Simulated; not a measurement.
Rocksalt LaAs, relaxed with r2SCAN: 6 runs, each a construction of maximally localised Wannier functions. It is cubic, Fm-3m (No. 225); a = 6.204 Å in the conventional setting, 29.85 Å³ an atom. Around La lie 6 As at 3.10 Å; around As lie 6 La at 3.10 Å. Calculated for a static, non-magnetic cell.

```xyz
2
Lattice="0.0000 3.1020 3.1020 3.1020 0.0000 3.1020 3.1020 3.1020 0.0000" Properties=species:S:1:pos:R:3 pbc="T T T"
La    0.0000    0.0000    0.0000
As    3.1020    3.1020    3.1020
```

Windows count from the top of the filled bands, or the Fermi level where a functional gives no gap; a dash means that no such window was set (without an outer window there is no disentanglement). Rows marked drawn have settings drawn at random (some not listed).

| functional | SCF mesh | trial orbitals | functions | mesh | window (eV) | frozen (eV) | settings | Ω total (Å²) | Ω invariant (Å²) | largest spread (Å²) | least projectability | interpolation miss of the model's filled bands (eV, to the nearest computed level) |
| --- | --- | --- | --- | --- | --- | --- | --- | --- | --- | --- | --- | --- |
| PBE | 6×6×6 | As s, As p | 4 | 6×6×6 | – | – | chosen | 12.93 | 11.17 | 3.23 | 0.76 | 0.120 |
| PBE | 6×6×6 | As s, As p | 4 | 4×4×4 | – | – | chosen | 11.32 | 9.72 | 2.83 | 0.81 | 0.217 |
| PBE | 6×6×6 | As p | 3 | 6×6×6 | – | – | chosen | 12.39 | 12.01 | 4.13 | 0.76 | 0.120 |
| r2SCAN | 6×6×6 | As s, As p | 4 | 6×6×6 | – | – | chosen | 12.31 | 10.59 | 3.08 | 0.79 | 0.096 |
| r2SCAN | 6×6×6 | As p | 3 | 6×6×6 | – | – | chosen | 11.80 | 11.47 | 3.93 | 0.79 | 0.095 |
| PBE | 6×6×6 | As p | 3 | 6×6×6 | -16.4 to +2.8 | – | drawn | 10.66 | 10.59 | 3.55 | 0.77 | 0.377 |

1 of the rows take their functions from a window without a frozen part or with a poor projection: such a subspace needn't follow the bands named, so its spread can't be set beside the others.

A dash in the last column means that the miss wasn't evaluated.

For As s, As p with PBE the spread goes 11.32 Å² (4×4×4), 12.93 Å² (6×6×6).

Spin-orbit coupling is left out.

Run times: 6 timed runs behind this (inputs of 2 atoms) needed 1.2 to 3.4 s of wall time each (median 2.3 s), on 4 threads of Arm Neoverse V1. Launch command: `dft run input.yaml --threads 4 --pin off --max-ram 3686MiB --backend cpu --events-out ev --progress --plain --runs-dir out`. The hosts were shared, so the times are rough. The program was a development build.
